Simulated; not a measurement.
What a trial cell of CdH₂O₂ relaxes into

The calculation used DFT PBE, scalar-relativistic, plane waves, PAW. Cutoff 420 eV, Γ-centred k mesh, Gaussian smearing, no spin polarisation in the final step.

The start puts CdH₂O₂ on the ThCr2Si2 structure type (I4/mmm, No. 139), with Cd in place of Th, H in place of Cr, O in place of Si, at a guessed volume.

```xyz
5
Lattice="-1.6759 1.6759 4.3972 1.6759 -1.6759 4.3972 1.6759 1.6759 -4.3972" Properties=species:S:1:pos:R:3 pbc="T T T"
Cd    0.0000    0.0000    0.0000
H     1.6759    0.0000    2.1986
H     0.0000    1.6759    2.1986
O     0.0000    0.0000    5.5054
O     0.0000    0.0000    3.2891
```

Cell and atoms relax at zero pressure; the relaxation can't lower the symmetry of the start. After a coarse first stage the cell is made exact in the group found at 0.06 Å.

Energies over the elements count from the elements' standard structures at the same level (H₂, O₂ as molecules), with no empirical corrections.

**Question.** Which crystal results?

**Answer.** It keeps I4/mmm (No. 139). The result still has the ThCr2Si2 structure. Conventional cell: a = 2.813 Å, c = 9.350 Å. Around Cd lie 8 O at 2.48 Å, 8 H at 2.73 Å and 4 Cd at 2.81 Å (next O at 3.20 Å); H is coordinated by 4 O at 1.65 Å and 4 H at 1.99 Å; O has 4 H at 1.65 Å.

```xyz
5
Lattice="-1.4066 1.4066 4.6750 1.4066 -1.4066 4.6750 1.4066 1.4066 -4.6750" Properties=species:S:1:pos:R:3 pbc="T T T"
Cd    0.0000    0.0000    0.0000
H     1.4066    0.0000    2.3375
H     0.0000    1.4066    2.3375
O     0.0000    0.0000    6.1492
O     0.0000    0.0000    3.2009
```

**Question.** What are its volume, energy, density and gap?

**Answer.** The volume per atom is 7.40 Å³. The density is 6.57 g/cm³, the energy over the elements is -0.07 eV/atom and the gap on the 18×18×18 mesh is 0 eV (a metal).

The final run used a 18×18×18 mesh on its 5-atom cell and 0.10 eV smearing. The k mesh leaves about 4 meV/atom of noise in metals. Symmetry constrained the relaxation, so the result can be a saddle point. The steps took about 2.3 core-minutes in all.

Closed-shell ions balance this formula, so the missing gap can be the error of a semilocal functional.